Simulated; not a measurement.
**PtS2: a single-point run**

The task is a single-point run on PtS2. The structure is shown as the input types it. The cell is built on a prototype (fluorite) and needn't be the phase found in nature.

Program: an electronic-structure code. Level of theory: density functional or hybrid calculation with the settings of its input, plane waves (as first typed). These are calculated values, not measurements.

## (1) The starting structure

Symmetry: Fm-3m, No. 225, cubic system. The conventional cell has a = 5.952 Å, b = 5.952 Å, c = 5.952 Å, α = 90.00°, β = 90.00°, γ = 90.00°. Around Pt (site symmetry m-3m) lie 8 S at 2.58 Å. S (site symmetry -43m) is surrounded by 4 Pt at 2.58 Å.

Coordinates:

```cif
data_structure
_symmetry_space_group_name_H-M 'Fm-3m'
_symmetry_Int_Tables_number 225
_cell_length_a 5.9516
_cell_length_b 5.9516
_cell_length_c 5.9516
_cell_angle_alpha 90.000
_cell_angle_beta 90.000
_cell_angle_gamma 90.000
_cell_volume 210.81
loop_
_atom_site_label
_atom_site_type_symbol
_atom_site_symmetry_multiplicity
_atom_site_Wyckoff_symbol
_atom_site_fract_x
_atom_site_fract_y
_atom_site_fract_z
_atom_site_occupancy
Pt1 Pt 4 a 0.00000 0.00000 0.00000 1
S1 S 8 c 0.25000 0.75000 0.75000 1
```

## (2) The calculation

input.yaml reads:

```yaml
crystal:
  lattice:
    - [0.0, 2.9757935506, 2.9757935506]
    - [2.9757935506, 0.0, 2.9757935506]
    - [2.9757935506, 2.9757935506, 0.0]
  atoms:
    - { symbol: Pt, position: [0.0, 0.0, 0.0] }
    - { symbol: S, position: [0.25, 0.25, 0.25] }
    - { symbol: S, position: [0.75, 0.75, 0.75] }
kpoints:
  mp_grid: { grid: [6, 6, 6] }
hamiltonian:
  xc: pbe
scf:
  occupations: { method: gaussian, width: 1.5 }
  n_extra_bands: 4
output:
  forces: true
  stress: true
  eigenvalues: true
```

Run with:

```bash
$ dft run input.yaml --threads 4 --pin off --max-ram 3686MiB --backend cpu --events-out ev --progress --plain --runs-dir out
```

What happens when this is run?

This run ends as converged. Convergence says nothing about whether the input makes sense.

Look at the input: scf.occupations.method is gaussian; scf.occupations.width is 1.5. Occupations are smeared over electronvolts, wider than many features of the bands.

The test: set scf.occupations.method to fermi_dirac and scf.occupations.width to 0.02.

Time and hardware: of two timed runs behind this (inputs of 3 atoms), the shorter needed 0.76 s of wall time and the longer 0.82 s, on 4 threads of Arm Neoverse N1. Of these: PBE single point, 0.76 s. The hosts were shared, so the times are rough. The program was a development build.
